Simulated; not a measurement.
# Equation of state of silver, bcc

All numbers below come from DFT, BLYP, plane waves (420 eV) with PAW, scalar-relativistic. The PAW files were generated under PBE, with cores re-solved for the functional.

The cell is scaled uniformly from the relaxed one, with fractional coordinates and shape fixed. Energies are extrapolated to zero smearing, pressures are those at the given smearing. Magnetic state: spin not included.

| V (Å³/atom) | E − E₀ (meV/atom) | P (GPa) |
| --- | --- | --- |
| 17.161 | 74.3 | 12.04 |
| 17.941 | 28.9 | 6.80 |
| 18.721 | 6.0 | 2.80 |
| 19.501 | 0.1 | -0.25 |
| 20.281 | 7.1 | -2.57 |
| 21.061 | 24.1 | -4.33 |
| 21.841 | 48.6 | -5.65 |

(1) Fit a third-order Birch-Murnaghan equation.

Answers

(1) V₀ = 19.43 Å³/atom, B₀ = 68 GPa, B₀′ = 5.8.

Timing: 7 timed runs behind this (BLYP equation of state) needed 0.61 to 0.84 s of wall time each (median 0.7 s), on 2 threads of Intel Xeon Platinum 8488C (Sapphire Rapids). The hosts were shared with other jobs. The program was a development build.
